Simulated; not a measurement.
## Two states of KNbF6

```
CELL_PARAMETERS angstrom
5.10569 0.00000 0.00000
-0.15383 -9.84888 0.00000
0.00000 0.00000 21.82459
ATOMIC_POSITIONS crystal
F 0.25587 0.10347 0.42811
F 0.10719 0.90559 0.56198
F 0.66176 0.10739 0.61053
F 0.88194 0.89017 0.46433
F 0.73167 0.61369 0.42485
F 0.83733 0.40541 0.56944
F 0.28586 0.62507 0.60268
F 0.14652 0.36646 0.45748
F 0.25804 0.23895 0.56545
F 0.78747 0.72781 0.55209
F 0.71403 0.22910 0.45640
F 0.25886 0.72606 0.46875
K 0.53076 0.01472 0.50775
K 0.52425 0.49175 0.51996
Nb 0.05515 0.27015 0.39656
Nb 0.96226 0.75555 0.38947
```

Single point with PBE, dipole correction along c. Cutoff 420 eV, PAW datasets, 4×2×1 (shifted by 0.5, 0.5, 0 steps) k mesh, fermi-dirac filling (width 0.1 eV).

State A: F2 down, F3 down, F6 up, F7 down, F9 up, F10 down, Nb15 up, Nb16 up (collinear spin). State B: F2 down, F3 down, F6 down, F7 down, F9 down, F10 down, Nb15 up, Nb16 up (collinear spin).

Which state is lower, and how do they differ?

State B is lower by 6.1 meV an atom at zero smearing; in free energy at this smearing B lies -8.7 meV an atom from A. So small a gap isn't resolved on this mesh where a state is a metal.

| state | free energy (meV/atom) | largest moment in a small sphere (μB) | net moment (μB/cell) | gap on mesh (eV) | pressure (GPa) | largest force (eV/Å) |
| --- | --- | --- | --- | --- | --- | --- |
| A | 8.7 | 0.88 | 2.26 | metal | -0.6 | 8.10 |
| B | 0.0 | 0.88 | 0.00 | metal | -0.6 | 8.11 |

Origin: a slab in vacuum, so it need not be a known compound. Caveats: the exchange-correlation potential is rough where the density is thin; the k mesh is coarse if the cell is a metal; atoms or cell far from equilibrium; stress is the mean over slab and vacuum.

Timing: of two timed runs behind this (inputs of 16 atoms), the shorter took 5.6 min of wall time and the longer 6.4 min, on 4 threads (processor not recorded). The program was a development build.
